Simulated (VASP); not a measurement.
GePd:

```xyz
4
Lattice="3.4700 0.0000 0.0000 0.0000 3.4700 0.0000 0.0000 0.0000 5.5350" Properties=species:S:1:pos:R:3 pbc="T T T"
Ge    0.0000    1.7350    4.4210
Ge    1.7350    0.0000    1.1140
Pd    0.0000    1.7350    1.9390
Pd    1.7350    0.0000    3.5960
```

The cell was built by a generator and needn't be a form met in nature.

```yaml
Program: VASP 6.6.1
Task: relaxation of cell and atoms
Functional: PBE
Potentials_or_basis: VASP PAW PBE potentials, release 64 (Ge_d, Pd)
Cutoff: 520 eV
k_mesh: 10 × 10 × 6
Occupations: gaussian, width 0.1 eV
Spin: no spin polarisation
```

At the start: pressure 2.1 GPa; volume 16.66 Å³/atom.

Problem. Where does the relaxation end?

Solution. Over 17 steps the energy falls by 91.1 meV/atom and the volume is 16.14 Å³/atom (-3.2 %); space group P4/nmm (No. 129, to 0.05 Å).

Step by step:
| step | energy change (eV) | largest force (eV/Å) | pressure (GPa) | volume (Å³) |
| --- | --- | --- | --- | --- |
| 1 | 0.0000 | 1.4197 | 2.10 | 66.65 |
| 2 | -0.1478 | 0.6368 | -4.37 | 68.78 |
| 3 | -0.1549 | 0.4463 | -5.95 | 69.42 |
| 4 | -0.2676 | 0.3030 | -4.54 | 67.66 |
| 5 | -0.3547 | 0.1496 | -0.67 | 64.82 |
| 6 | -0.3546 | 0.1359 | -0.85 | 64.91 |
| 7 | -0.3601 | 0.0924 | -0.26 | 64.63 |
| 8 | -0.3615 | 0.1052 | 0.48 | 64.32 |
| 9 | -0.3616 | 0.0832 | 0.43 | 64.38 |
| 10 | -0.3633 | 0.0738 | -0.01 | 64.59 |
| 11 | -0.3637 | 0.0688 | -0.26 | 64.72 |
| 12 | -0.3642 | 0.0524 | 0.03 | 64.58 |
| 13 | -0.3643 | 0.0453 | 0.14 | 64.51 |
| 14 | -0.3643 | 0.0426 | 0.22 | 64.49 |
| 15 | -0.3645 | 0.0069 | -0.01 | 64.56 |
| 16 | -0.3645 | 0.0077 | -0.03 | 64.56 |
| 17 | -0.3645 | 0.0040 | 0.02 | 64.54 |

Final structure:
```yaml
crystal:
  lattice:
    - [3.51038, 0.00000, 0.00000]
    - [0.00000, 3.51038, 0.00000]
    - [0.00000, 0.00000, 5.23787]
  atoms:
    - { symbol: Ge, position: [0.00000, 0.50000, 0.83444] }
    - { symbol: Ge, position: [0.50000, 0.00000, 0.16557] }
    - { symbol: Pd, position: [0.00000, 0.50000, 0.33938] }
    - { symbol: Pd, position: [0.50000, 0.00000, 0.66062] }
```

The PBE cell relaxation behind this (4 atoms in its input) took 3.4 min (wall time) on 4 MPI ranks of AMD EPYC 9R45 (Zen 5). Command: `mpirun -np 4 vasp_std > vasp.out`. The host was shared with other jobs.
